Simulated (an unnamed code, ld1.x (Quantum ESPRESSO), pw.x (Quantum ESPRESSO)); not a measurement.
**niobium (Nb): does the TM potential hold in the solid?**

| Quantity | Value |
| --- | --- |
| Element | Nb |
| Generator | ld1.x (Quantum ESPRESSO) 7.5 |
| Type | norm-conserving Troullier–Martins (Kleinman–Bylander form) |
| Functional | PBE |
| Relativity | scalar-relativistic |
| Frozen core | [Kr] |
| Valence charge | 5 |
| Reference configuration | 4d4 5s1 5p0 |
| Partial waves | 5p (bound, empty): rc 4.00 bohr; 4d (bound): rc 2.05 bohr; 4f channel at 0.1 Ry: rc 3.05 bohr; 5s (bound): rc 3.15 bohr |
| Local potential | the s channel |
| Core correction | a·sin(br)/r model core, default radius (core density twice the valence density) |

Atomic tests: cutoffs needed: 35 Ry and 40 Ry (the cutoffs (Ry, on a coarse ladder) from which the occupation-weighted sum of valence levels, in a spherical-Bessel basis at the reference potential, stays within 10 and 1 mRy of its value at 400 Ry); ghost test: no extra level below or beside the all-electron valence levels (p, d, f, s tested) (spherical-Bessel basis up to 400 Ry, 20 bohr box); largest excitation error: -646 meV (all-electron minus pseudo) for 4d2 5s0 5p0, out of 7 test configurations.

Crystal test: bcc Nb in pw.x 7.5, no spin, 14³ k-points, Fermi–Dirac smearing 0.01 Ry, cutoffs 50/200 Ry. The reference is all-electron LAPW (unnamed code) with the same functional, mesh and smearing; V0 and B0 come from Birch–Murnaghan fits to the pressures at five volumes. Errors are pseudo minus all-electron; Δ is the rms difference of the E(V) curves that follow from these fits, minima aligned, over ±6 % about the mean V0. Mesh and smearing are coarse, so the numbers serve the comparison and aren't converged zero-temperature values; the lattice is a test structure that the element need not adopt.

All-electron: a0 = 3.314 Å (V0 = 18.20 Å³/atom), B0 = 167.9 GPa.

**Question.** How far does the potential miss the all-electron equation of state?

**Answer.** mean pressure error (GPa): +0.43; a0 (Å): 3.317; a0 error (%): +0.09; B0 error (%): -1.6; Δ (meV/atom): 1.7. The largest radius (4.00 bohr) exceeds half the bond length (2.71 bohr), so the spheres overlap, which is one possible source of error among others.

```tsv
V (Å³/atom)	P all-electron (GPa)	P pseudo (GPa)
17.270	9.63	9.99
17.725	4.62	5.02
18.179	0.16	0.59
18.633	-3.83	-3.37
19.088	-7.38	-6.90
```

**Question.** At the middle volume, how do free energy and pressure move when the wave cutoff is lowered (ecutrho kept at four times it)?

**Answer.**

```csv
cutoff (Ry),shift of F (meV/atom),shift of P (GPa)
22,+1677.7,-48.95
30,+174.8,-9.01
40,+4.7,-0.49
```

The run at the middle volume (104 k-points, 9 iterations) took about 7.7 s on one core of a shared host (Neoverse-V1, 32 threads, 247 GiB, load 23).
